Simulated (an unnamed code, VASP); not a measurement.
**Cross-check of Si5HC5F between VASP and the unnamed code**

Aim: how closely do two programs agree when they are given the same cell, functional and k mesh? Of the first pair: The structure shown is the start of the unnamed-code relaxation below; VASP solves that cell, so the two are compared at the walk's first step.

Method: plane waves, with VASP 6.6.1 beside it; PBE, in the unnamed code.

### 1. The structure

The cell holds 12 atoms: 5 C, 5 Si, 1 H and 1 F. Cell: a = 3.097 Å, b = 3.097 Å, c = 28.626 Å, α = 90.0°, β = 90.0°, γ = 120.0°. It derives from SiC. Vacuum lies along c.

Coordinates:

```cif
data_structure
_symmetry_space_group_name_H-M 'P 1'
_symmetry_Int_Tables_number 1
_cell_length_a 3.0968
_cell_length_b 3.0968
_cell_length_c 28.6256
_cell_angle_alpha 90.000
_cell_angle_beta 90.000
_cell_angle_gamma 120.000
_cell_volume 237.75
loop_
_atom_site_label
_atom_site_type_symbol
_atom_site_fract_x
_atom_site_fract_y
_atom_site_fract_z
_atom_site_occupancy
C1 C 0.00000 0.00000 0.30109 1
C2 C 0.33333 0.66667 0.38942 1
C3 C 0.66667 0.33333 0.47776 1
C4 C 0.00000 0.00000 0.56609 1
C5 C 0.33333 0.66667 0.65442 1
Si6 Si 0.33333 0.66667 0.32317 1
Si7 Si 0.66667 0.33333 0.41151 1
Si8 Si 0.00000 0.00000 0.49984 1
Si9 Si 0.33333 0.66667 0.58817 1
Si10 Si 0.66667 0.33333 0.67650 1
H11 H 0.00000 0.00000 0.26258 1
F12 F 0.66667 0.33333 0.73742 1
```

### 2. The unnamed code: relaxation, PBE

The unnamed code runs on its PAW soft_1 files.

The two programs are compared at the cell with which this relaxation starts, whose forces are those of its first step.

input.yaml

```yaml
crystal:
  lattice:
    - [3.0968445432, 0.0, 0.0]
    - [-1.5484222716, 2.6819455858, 0.0]
    - [0.0, 0.0, 28.6255526409]
  atoms:
    - { symbol: C, position: [0.0, 0.0, 0.301091] }
    - { symbol: Si, position: [0.333333, 0.666667, 0.323174] }
    - { symbol: C, position: [0.333333, 0.666667, 0.389423] }
    - { symbol: Si, position: [0.666667, 0.333333, 0.411506] }
    - { symbol: C, position: [0.666667, 0.333333, 0.477755] }
    - { symbol: Si, position: [0.0, 0.0, 0.499838] }
    - { symbol: C, position: [0.0, 0.0, 0.566087] }
    - { symbol: Si, position: [0.333333, 0.666667, 0.58817] }
    - { symbol: C, position: [0.333333, 0.666667, 0.65442] }
    - { symbol: Si, position: [0.666667, 0.333333, 0.676503] }
    - { symbol: H, position: [0.0, 0.0, 0.262579] }
    - { symbol: F, position: [0.666667, 0.333333, 0.737421] }
  periodic: [true, true, false]
kpoints:
  mp_grid: { grid: [10, 10, 1] }
hamiltonian:
  xc: pbe
  pseudopotentials: { kind: paw, paw: { folder: soft_1 } }
scf:
  occupations: { method: gaussian, width: 0.03 }
output:
  forces: true
  eigenvalues: true
relax:
  adjacent_minimum: "off"
  f_tol: 0.003
  max_steps: 120
  constraints: [{ sites: [0, 1, 10] }]
```

Launch:

```
dft run input.yaml --threads 8 --pin off --max-ram 20480MiB --backend cpu --events-out ev --progress --plain --runs-dir out
```

Numbers of over 12 decimals in the logs are rounded to 6 here.

What it wrote:

```text
Warning: crystal.periodic: the lattice vector that does not repeat stood 0.000° off the slab's normal, 28.626 Å along it as the deck builds it. The run solves the slab on a vector along the normal, 50.985 Å long, with every atom where it was (on the deck's vector they left 15.03 Å outside them, and the widest stretch free of ions among them is 1.90 Å). A fractional position that the run reports is one of the run's ce [...]
[...]
SCF iter   6: F=—  HF=-5261.214671 eV  |F-HF|=—  |Δ(HF+E_count)|=   1.71e-5  Δρ=3.78e-6  dr2=6.15e-8  ethr=9.77e-10  ⟨swp⟩=3.6  Hψ=1032  notcnv=0  defer=81
iter 7 did not close the SCF: its close was put off until two iterations running show no level that it waits for move by more than its bar (scf_convergence_deferred on its scf_iter line)
SCF iter   7: F=-5261.214671 eV  HF=-5261.214671 eV  |F-HF|=1.14e-9  |Δ(HF+E_count)|=   6.28e-9  Δρ=1.04e-6  dr2=3.31e-9  ethr=1.87e-11  ⟨swp⟩=17.8  Hψ=4097  notcnv=0
SCF iter   8: F=-5261.214671 eV  HF=-5261.214671 eV  |F-HF|=2.62e-10  |Δ(HF+E_count)|=   1.64e-9  Δρ=4.16e-7  dr2=4.24e-10  ethr=6.89e-12  ⟨swp⟩=3.9  Hψ=1994  notcnv=0
SCF 6 converged in 8 iterations: F = -5261.214671 eV  dr2 = 4.24e-10
relax step   6: F+E_penalty+E_count = -5261.21467125 eV  Δ(F+E_penalty+E_count) = -2.985e-6 eV  max|allowed force component| = 6.549e-2 eV/Å  Δτ_max = 0.0000 Å  (8 SCF iters, accepted)
[...]
relax step   7: F+E_penalty+E_count = -5261.21449978 eV  Δ(F+E_penalty+E_count) = +1.715e-4 eV  max|allowed force component| = 1.128e-1 eV/Å  Δτ_max = 0.0068 Å  (6 SCF iters, dr2 threshold 2.68e-7 eV, rejected (line search))
[...]
relax step   8: F+E_penalty+E_count = -5261.21477429 eV  Δ(F+E_penalty+E_count) = -1.030e-4 eV  max|allowed force component| = 4.954e-4 eV/Å  Δτ_max = 0.0028 Å  (6 SCF iters, dr2 threshold 1.00e-7 eV, accepted)
[...]
relax step   9: F+E_penalty+E_count = -5261.21477430 eV  Δ(F+E_penalty+E_count) = -8.306e-9 eV  max|allowed force component| = 5.026e-4 eV/Å  Δτ_max = 0.0000 Å  (3 SCF iters, accepted)
SCF converged after 3 iterations
Free energy (F): -5261.214774 eV
Harris-Foulkes:  -5261.214774 eV  (|F-HF|=1.39e-9)
Internal energy: -5261.214774 eV  (E = F + TS)
E sigma→0 (E₀):  -5261.214774 eV
Fermi energy:    -5.302988 eV
--- Per-component energies (eV) ---
  E_band       = -607.227147
  E_kinetic    = 874.479458
  E_local      = -197981.786815  (includes V_loc(G=0)·N_el)
  E_nonlocal   = 312.424732
  E_hartree    = 98479.563747
  E_xc         = -612.277991
  E_vxc        = -651.040715  (∫ρ·V_xc dr)
  E_paw        = -3263.584971  (= ΣΔE_a)
  E_vpaw       = -120.430899  (= ΣTr[D̂ρ^β])
  E_aug_tail   = -0.000088  (compensation charges beyond the density's cutoff)
  E_ewald      = 96929.967154
  E_smearing   = -0.000000  (= −TS)
  E_closure    = -0.000000  (closes the sum)
  Σ components = -5261.214774   (vs F -5261.214774, Δ=0.00e0)
--- Forces (eV/Å), atoms counted from 1 ---
  atom   1  C     -0.00000000     0.00000000     0.68702757
  atom   2  Si     0.00000000    -0.00000000    -0.66546555
  atom   3  C     -0.00000000     0.00000000    -0.00005682
  atom   4  Si     0.00000000    -0.00000000    -0.00003248
  atom   5  C     -0.00000000     0.00000000     0.00009448
  atom   6  Si     0.00000000    -0.00000000    -0.00014700
  atom   7  C     -0.00000000     0.00000000    -0.00013990
  atom   8  Si     0.00000000    -0.00000000    -0.00012354
  atom   9  C     -0.00000000     0.00000000     0.00004967
  atom  10  Si     0.00000000    -0.00000000     0.00050257
  atom  11  H      0.00000000     0.00000000    -0.02202996
  atom  12  F     -0.00000000     0.00000000     0.00029653
  max |Σ_I F_I| component: 2.44e-5 eV/Å
--- Band table (eV; the first three rows and the last of 14) ---
  k-point 0: bands = ["-29.7213", "-21.3733", "-20.8965", "-20.1574", "-19.2707", "-18.4206", "-14.3341", "-13.2699", "-12.0172", "-10.5659", "-9.6507", "-9.6507", "-8.7760", "-7.2216", "-7.2216", "-7.0676", "-7.0074", "-7.0074", "-6.7027", "-6.7027", "-6.4101", "-6.4101", "-6.1784", "-6.1784", "-2.7417 (-2.7419°)", "-1.6580", "-0.9226", "-0.7757", "-0.6693", "-0.4901", "-0.1767", "-0.0619", "0.2226", "0.7183", "1.0519", "1.0519"]
  k-point 1: bands = ["-29.7024", "-21.2028", "-20.7296", "-19.9969", "-19.1189", "-18.2762", "-14.1956", "-13.1730", "-11.9649", "-10.5707", "-9.7962", "-9.6918", "-8.7814", "-8.1209", "-7.8175", "-7.5432", "-7.5086", "-7.2695", "-7.1706", "-6.9730", "-6.8885", "-6.7960", "-6.5283", "-6.2893", "-2.5640 (-2.5641°)", "-1.4557", "-0.6949", "-0.5498", "-0.4475", "-0.2545", "-0.0262", "0.2203", "0.5647", "0.7570", "0.8860", "1.0370"]
  k-point 2: bands = ["-29.6525", "-20.6979", "-20.2365", "-19.5252", "-18.6768", "-17.8606", "-13.8111", "-12.9357", "-11.8869", "-10.8159", "-10.2228", "-9.8025", "-9.7883", "-9.6860", "-9.0840", "-8.6920", "-8.4307", "-8.1633", "-8.0556", "-7.8212", "-7.3427", "-7.0994", "-6.8853", "-6.6018", "-2.0808 (-2.0808°)", "-1.8523 (-1.8523°)", "-1.4932 (-1.4933°)", "-0.9072", "-0.7859", "-0.0746", "0.1086", "0.2193", "0.6490", "1.0125", "1.1448", "1.4880"]
  k-point 13: bands = ["-29.4980", "-17.4513", "-17.2580", "-17.0257", "-16.8185", "-16.6721", "-13.7538", "-13.5107", "-13.4054", "-13.2391", "-12.8112", "-11.8847", "-11.7946", "-11.5454", "-11.2050", "-10.8641", "-10.6893", "-10.3147", "-10.1702", "-9.7810", "-9.1843", "-8.6570", "-8.4964", "-8.1597", "-2.3236", "-2.0547", "-1.6262", "-1.3347", "0.0323", "0.6129", "1.3883", "2.1556 (2.1556°)", "2.4367 (2.4367°)", "2.6411", "2.7512", "2.8483"]
  ° read free of the cell's end (the report's vacuum.weakly_bound_levels)
--- Relaxed structure (9 steps of the walk, 7 accepted, 0 SCFs on fresh bases) ---
  F+E_penalty+E_count = -5261.21477430 eV   max|allowed force component| = 5.026e-4 eV/Å
  cell:  # Å, volume = 423.4613 Å³
    - [3.096844, 0.0, 0.0]
    - [-1.548422, 2.681946, 0.0]
    - [0.0, 0.0, 50.985229]
  atoms:
    - { symbol: C, position: [0.0, 0.0, 0.169047] }
    - { symbol: Si, position: [0.333333, 0.666667, 0.181445] }
    - { symbol: C, position: [0.333333, 0.666667, 0.218577] }
    - { symbol: Si, position: [0.666667, 0.333333, 0.230978] }
    - { symbol: C, position: [0.666667, 0.333333, 0.268169] }
    - { symbol: Si, position: [0, 0, 0.280566] }
    - { symbol: C, position: [0, 0, 0.317758] }
    - { symbol: Si, position: [0.333333, 0.666667, 0.330169] }
    - { symbol: C, position: [0.333333, 0.666667, 0.367485] }
    - { symbol: Si, position: [0.666667, 0.333333, 0.379340] }
    - { symbol: H, position: [0.0, 0.0, 0.147424] }
    - { symbol: F, position: [0.666667, 0.333333, 0.410681] }
```

Wall time 54 s (8 threads of Arm Neoverse N1, shared host); peak memory 1.1 GiB.

In the SCF lines HF is the Harris–Foulkes energy and dr2 the Hartree energy of the density residual, in eV; the loop may stop once dr2 is under the threshold and the program's other checks hold. Hψ counts applications of the Hamiltonian.

### 3. VASP: single point, PBE, start cell, pair 1

The same cell, functional, mesh and smearing now go to VASP, with its own data sets.

Lines of VASP's logs that name or quote its potential files are left out.

INCAR

```
SYSTEM = Si5HC5F
PREC = Accurate
ENCUT = 520
EDIFF = 1E-06
NELM = 120
ISMEAR = 0
SIGMA = 0.03
LREAL = .FALSE.
ALGO = Normal
GGA = PE
NBANDS = 36
LORBIT = 11
LWAVE = .FALSE.
LCHARG = .FALSE.
ISIF = 2
LDIPOL = .TRUE.
IDIPOL = 3
DIPOL = 0.5 0.5 0.489
LVHAR = .TRUE.
LASPH = .TRUE.
GGA_COMPAT = .FALSE.
EFERMI = MIDGAP
NELMDL = -8
KPAR = 4
```

POSCAR

```
Si5HC5F
1.0
    3.0968445432      0.0000000000      0.0000000000
   -1.5484222716      2.6819455858      0.0000000000
    0.0000000000      0.0000000000     28.6255526409
C Si H F
5 5 1 1
Direct
    0.0000000000      0.0000000000      0.3010909906
    0.3333333333      0.6666666667      0.3894230145
    0.6666666667      0.3333333333      0.4777550034
    0.0000000000      0.0000000000      0.5660869924
    0.3333333333      0.6666666667      0.6544199944
    0.3333333333      0.6666666667      0.3231739878
    0.6666666667      0.3333333333      0.4115060117
    0.0000000000      0.0000000000      0.4998380007
    0.3333333333      0.6666666667      0.5881699896
    0.6666666667      0.3333333333      0.6765029917
    0.0000000000      0.0000000000      0.2625790005
    0.6666666667      0.3333333333      0.7374210121
```

KPOINTS

```
Automatic mesh
0
Gamma
10 10 1
0 0 0
```

The projector-augmented-wave data sets are C, Si, H and F (PBE family, release 64).

Launch:

```
mpirun -np 4 vasp_std
```

What it wrote:

```text
[banner, memory and clock lines left out]
running    4 mpi-ranks, on    1 nodes
 distrk:  each k-point on    1 cores,    4 groups
 distr:  one band on    1 cores,    1 groups

 POSCAR found type information on POSCAR C SiH F
 POSCAR found :  4 types and      12 ions
 LDA part: xc-table for (Slater+PW92), standard interpolation
 POSCAR, INCAR and KPOINTS ok, starting setup
 FFT: planning ... GRIDC
 FFT: planning ... GRID_SOFT
 FFT: planning ... GRID
 WAVECAR not read
 entering main loop
       N       E                     dE             d eps       ncg     rms          rms(c)
DAV:   1     0.267771036355E+03    0.26777E+03   -0.20129E+04  1008   0.111E+03
DAV:   2    -0.618653230290E+02   -0.32964E+03   -0.31202E+03  1400   0.241E+02
DAV:   3    -0.931360410869E+02   -0.31271E+02   -0.30862E+02  1240   0.735E+01
DAV:   4    -0.942665722205E+02   -0.11305E+01   -0.11266E+01  1384   0.160E+01
DAV:   5    -0.943130803336E+02   -0.46508E-01   -0.46474E-01  1380   0.302E+00
DAV:   6    -0.943151434668E+02   -0.20631E-02   -0.20626E-02  1432   0.599E-01
DAV:   7    -0.943152416126E+02   -0.98146E-04   -0.98137E-04  1392   0.125E-01
DAV:   8    -0.943152460112E+02   -0.43986E-05   -0.43984E-05  1312   0.243E-02    0.201E+01
DAV:   9    -0.845222578549E+02    0.97930E+01   -0.28616E+01  1212   0.210E+01    0.913E+00
DAV:  10    -0.842301224691E+02    0.29214E+00   -0.29294E+00  1360   0.717E+00    0.388E+00
DAV:  11    -0.841445249862E+02    0.85597E-01   -0.15538E-01  1376   0.209E+00    0.160E+00
DAV:  12    -0.841201603453E+02    0.24365E-01   -0.47634E-02  1328   0.138E+00    0.296E-01
DAV:  13    -0.841182405592E+02    0.19198E-02   -0.68889E-03  1328   0.573E-01    0.170E-01
DAV:  14    -0.841156979167E+02    0.25426E-02   -0.47332E-03  1280   0.308E-01    0.122E-01
[...]
DAV:  22    -0.841143493586E+02   -0.49901E-04   -0.55345E-06  1140   0.142E-02    0.395E-03
DAV:  23    -0.841144036160E+02   -0.54257E-04   -0.49415E-06  1064   0.126E-02    0.155E-03
DAV:  24    -0.841144255042E+02   -0.21888E-04   -0.13862E-06  1008   0.872E-03    0.117E-03
DAV:  25    -0.841144326575E+02   -0.71533E-05   -0.58410E-07   864   0.537E-03    0.832E-04
DAV:  26    -0.841144347954E+02   -0.21379E-05   -0.22871E-07   896   0.263E-03    0.599E-04
DAV:  27    -0.841144360358E+02   -0.12404E-05   -0.58304E-08   832   0.126E-03    0.407E-04
DAV:  28    -0.841144390091E+02   -0.29734E-05   -0.10508E-07   796   0.141E-03    0.443E-04
DAV:  29    -0.841144390542E+02   -0.45027E-07   -0.24437E-08   812   0.720E-04
   1 F= -.84114439E+02 E0= -.84114439E+02  d E =0.000000E+00
```

Hardware: 4 MPI ranks of Intel Xeon Platinum 8259CL at 2.50GHz (Skylake/Cascade Lake), shared host.

Parts of OUTCAR (step 3):

```text
ion  position               nearest neighbor table
   1  0.000  0.000  0.301-  11 1.10   6 1.90   6 1.90   6 1.90
   2  0.333  0.667  0.389-   6 1.90   7 1.90   7 1.90   7 1.90
   3  0.667  0.333  0.478-   7 1.90   8 1.90   8 1.90   8 1.90
   4  0.000  0.000  0.566-   8 1.90   9 1.90   9 1.90   9 1.90
   5  0.333  0.667  0.654-  10 1.90  10 1.90  10 1.90   9 1.90
   6  0.333  0.667  0.323-   2 1.90   1 1.90   1 1.90   1 1.90   7 3.10   7 3.10   7 3.10
   7  0.667  0.333  0.412-   3 1.90   2 1.90   2 1.90   2 1.90   8 3.10   8 3.10   8 3.10   6 3.10
                             6 3.10   6 3.10
   8  0.000  0.000  0.500-   4 1.90   3 1.90   3 1.90   3 1.90   9 3.10   7 3.10   9 3.10   9 3.10
                             7 3.10   7 3.10
   9  0.333  0.667  0.588-   4 1.90   4 1.90   4 1.90   5 1.90   8 3.10   8 3.10   8 3.10  10 3.10
                            10 3.10  10 3.10
  10  0.667  0.333  0.677-  12 1.74   5 1.90   5 1.90   5 1.90   9 3.10   9 3.10   9 3.10
  11  0.000  0.000  0.263-   1 1.10
  12  0.667  0.333  0.737-  10 1.74

  LATTYP: Found a hexagonal cell.
 ALAT       =     3.0968445432
 C/A-ratio  =     9.2434580560

 Subroutine GETGRP returns: Found  6 space group operations
 (whereof  6 operations were pure point group operations)

The static configuration has the point symmetry C_3v.

 Found     14 irreducible k-points:

   k-points           NKPTS =     14   k-points in BZ     NKDIM =     14   number of bands    NBANDS=     36

   dimension x,y,z NGX =    24 NGY =   24 NGZ =  216
   dimension x,y,z NGXF=    48 NGYF=   48 NGZF=  432

   ENCUT  =  520.0 eV  38.22 Ry    6.18 a.u.   5.76  5.76 53.22*2*pi/ulx,y,z

   NELECT =      48.0000    total number of electrons

 k-points in reciprocal lattice and weights: Automatic mesh
   0.00000000  0.00000000  0.00000000       0.010
   0.10000000  0.00000000  0.00000000       0.060
   0.20000000  0.00000000  0.00000000       0.060
   0.30000000  0.00000000  0.00000000       0.060
   0.40000000  0.00000000  0.00000000       0.060
   0.50000000  0.00000000  0.00000000       0.030
   0.10000000  0.10000000  0.00000000       0.060
   0.20000000  0.10000000  0.00000000       0.120
   0.30000000  0.10000000  0.00000000       0.120
[...]
0.40000000  0.20000000  0.00000000       0.060
   0.30000000  0.30000000  0.00000000       0.060

 dipolmoment           0.000000      0.000000      0.242763 electrons x Angstroem

 average (electrostatic) potential at core
       1 -52.8351       2 -52.9043       3 -52.8975       4 -52.9132       5 -52.8302
       6 -88.2254       7 -88.4833       8 -88.4825       9 -88.5023      10 -88.6774
      11 -37.2493      12 -77.7693

 E-fermi :   0.9724

 k-point     1 :       0.0000    0.0000    0.0000
  band No.  band energies     occupation
    ...
     20      -0.3848      2.00000
     21      -0.0966      2.00000
     22      -0.0966      2.00000
     23       0.0929      2.00000
     24       0.0929      2.00000
     25       3.5318      0.00000
     26       5.0451      0.00000
     27       5.3780      0.00000
     28       5.5399      0.00000
     29       5.7578      0.00000
    ...

 k-point     2 :       0.1000    0.0000    0.0000
  band No.  band energies     occupation
    ...
     20      -0.6669      2.00000
     21      -0.5694      2.00000
     22      -0.5079      2.00000
     23      -0.2160      2.00000
     24      -0.0137      2.00000
     25       3.7088      0.00000
     26       5.2375      0.00000
     27       5.6019      0.00000
     28       5.7756      0.00000
     29       5.9356      0.00000
    ...

 k-point     3 :       0.2000    0.0000    0.0000
  band No.  band energies     occupation
    ...
     20      -1.4887      2.00000
     21      -1.0106      2.00000
     22      -0.7931      2.00000
     23      -0.5679      2.00000
     24      -0.3187      2.00000
     25       4.1906      0.00000
     26       4.4374      0.00000
     27       4.7931      0.00000
     28       5.4028      0.00000
     29       5.8307      0.00000
    ...

  Total        0.2434107      0.2434106     -6.8740146     -0.0000000      0.0000000      0.0000000
  in kB        1.6403142      1.6403137    -46.3231180     -0.0000000      0.0000000      0.0000000
  external PRESSURE =     -14.3474967 kB  Pullay stress =       0.0000000 kB

  energy-cutoff  :      520.00
  volume of cell :      237.75
      direct lattice vectors                 reciprocal lattice vectors
     3.096844543  0.000000000  0.000000000     0.322909331  0.186431821  0.000000000
    -1.548422272  2.681945586  0.000000000     0.000000000  0.372863642  0.000000000
     0.000000000  0.000000000 28.625552641     0.000000000  0.000000000  0.034933823

 POSITION                                       TOTAL-FORCE (eV/Angst)
 -----------------------------------------------------------------------------------
      0.00000      0.00000      8.61890        -0.000000      0.000000      0.714107
     -0.00000      1.78796     11.14745        -0.000000     -0.000000     -0.048794
      1.54842      0.89398     13.67600         0.000000      0.000000     -0.003055
      0.00000      0.00000     16.20455        -0.000000      0.000000     -0.000078
     -0.00000      1.78796     18.73313        -0.000000      0.000000      0.593207
     -0.00000      1.78796      9.25103        -0.000000     -0.000000     -0.610045
      1.54842      0.89398     11.77959         0.000000      0.000000     -0.003331
      0.00000      0.00000     14.30814        -0.000000      0.000000     -0.000619
     -0.00000      1.78796     16.83669         0.000000      0.000000     -0.019692
      1.54842      0.89398     19.36527         0.000000      0.000000      2.865472
      0.00000      0.00000      7.51647        -0.000000      0.000000     -0.048455
      1.54842      0.89398     21.10908        -0.000000      0.000000     -3.438716
 -----------------------------------------------------------------------------------
    total drift:                               -0.000000     -0.000042     -0.000776

  FREE ENERGIE OF THE ION-ELECTRON SYSTEM (eV)
  ---------------------------------------------------
  free  energy   TOTEN  =       -84.1144390542 eV

  energy  without entropy=      -84.1144390542  energy(sigma->0) =      -84.11443905

 vacuum level on the upper side and lower side of the slab         9.538         4.249

 total charge
# of ion       s       p       d       tot
------------------------------------------
    1        0.836   1.723   0.000   2.559
    2        0.835   1.696   0.000   2.530
    3        0.836   1.695   0.000   2.530
    4        0.836   1.694   0.000   2.530
    5        0.836   1.692   0.000   2.529
    6        0.710   0.972   0.000   1.682
    7        0.706   0.961   0.000   1.667
    8        0.706   0.961   0.000   1.667
    9        0.706   0.961   0.000   1.667
   10        0.691   0.884   0.000   1.575
   11        0.619   0.046   0.000   0.666
   12        1.747   4.304   0.000   6.051
--------------------------------------------------
tot         10.063  17.589   0.000  27.652

[... 3 further parts left out ...]
```

The run ends at a pressure of -1.43 GPa, with forces up to 3.4 eV/Å.

### 4. Side by side

Known differences besides the potentials themselves: the unnamed code cuts the interaction across the vacuum, VASP repeats the sheet with a dipole correction (LDIPOL); the unnamed code takes its cutoff from its data sets, VASP runs at 520 eV. Total energies have different zeros and are not compared.

Forces on 7 of the 12 atoms, those with the largest forces and the largest differences (eV/Å; atoms numbered as in POSCAR):

```csv
atom,"unnamed code x, y, z","VASP x, y, z"
C1,"0.000, 0.000, 0.691","0.000, 0.000, 0.714"
C2,"0.000, 0.000, -0.046","0.000, 0.000, -0.049"
C5,"0.000, 0.000, 0.592","0.000, 0.000, 0.593"
Si6,"0.000, 0.000, -0.615","0.000, 0.000, -0.610"
Si10,"0.000, 0.000, 2.986","0.000, 0.000, 2.865"
H11,"0.000, 0.000, -0.022","0.000, 0.000, -0.048"
F12,"0.000, 0.000, -3.558","0.000, 0.000, -3.439"
```

The forces differ by 29 meV/Å r.m.s., which is 3.7 % of the r.m.s. force of 0.769 eV/Å (both taken over all components). Where the cell holds vacuum, a pressure given here is an average over it and none of the material.

### 5. The unnamed code: relaxation, PBE

This run makes the geometry at which the two programs are then compared.

The structure compared here is the end of the unnamed-code relaxation.

This is the run of step 2 again, met here at its other cell.

[end of part 1 of 2]

[Lines on the potential files, build, host, timing and source positions are cut from VASP's logs without a mark.]

[Logs are printed without paths, hosts, clocks, repeated set-up lines and the standing remarks that a program may print on its own settings, such as how far it seeks lower states.]

[Hosts, paths, dates, database ids (printed as entryN), source tags and the programs' standing remarks are cut or masked in the printed files.]

[VASP runs that did not converge can be left out without a line of their own.]
